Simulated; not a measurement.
## Li2SbP under changes of volume

One of the cells (23.001 Å³/atom); the others are scaled copies at fixed shape and fractional positions:

```
Li Sb P
1.0
     2.01016    1.16056    6.57282
    -2.01016    1.16056    6.57282
     0.00000   -2.32113    6.57282
Li Sb P
2 1 1
Cartesian
  0.0000 0.0000 0.1068
  0.0000 0.0000 9.7428
  0.0000 0.0000 17.2786
  0.0000 0.0000 7.3791
```

The cell was built by a generator and needn't be a form met in nature.

```yaml
Program: an electronic-structure code
Functional: PBE
Potentials_or_basis: all-electron LAPW, scalar-relativistic
Cutoff: 210 eV (chosen from the basis error)
Basis_error_allowed: 0.001 eV/atom
k_mesh: 8 × 8 × 8
Occupations: fermi-dirac, width 0.05 eV
Spin: no spin polarisation
```

```tsv
volume (Å³/atom)	energy over the lowest point (meV/atom)	pressure (GPa)	largest force (eV/Å)
21.621	?	?	?
22.081	23.25	3.2	0.931
22.541	15.12	2.5	0.904
23.001	8.90	1.9	0.877
23.461	4.41	1.3	0.852
23.921	1.49	0.8	0.828
24.381	0.00	0.3	0.804
```

What does the run at 21.621 Å³/atom give?

Energy over the lowest point 33.49 meV/atom; pressure 4.0 GPa; largest force 0.960 eV/Å.

Worked out: A Birch-Murnaghan fit of order 3 (a polynomial in V^(-2/3)) to the other rows has its minimum at 24.68 Å³/atom, just outside them, with B0 = V·E''(V) = 23 GPa and B' = 4.1 at fixed shape and positions, which overstates the stiffness. It gives 33.48 meV/atom at 21.621 Å³/atom, against the run's 33.49, and -dE/dV = 4.0 GPa, against 4.0.

Energies are extrapolated to zero smearing.

Time and hardware: 6 timed runs behind this (PBE single point; inputs of 4 atoms) needed 24 to 27 s of wall time each (median 25 s), on 2 threads of Arm Neoverse V2. Launch command: `dft run input.yaml --threads 2 --pin off --max-ram 6144MiB --backend cpu --events-out ev --progress --plain --runs-dir out`. The hosts were shared, so the times are rough. The program was a development build.
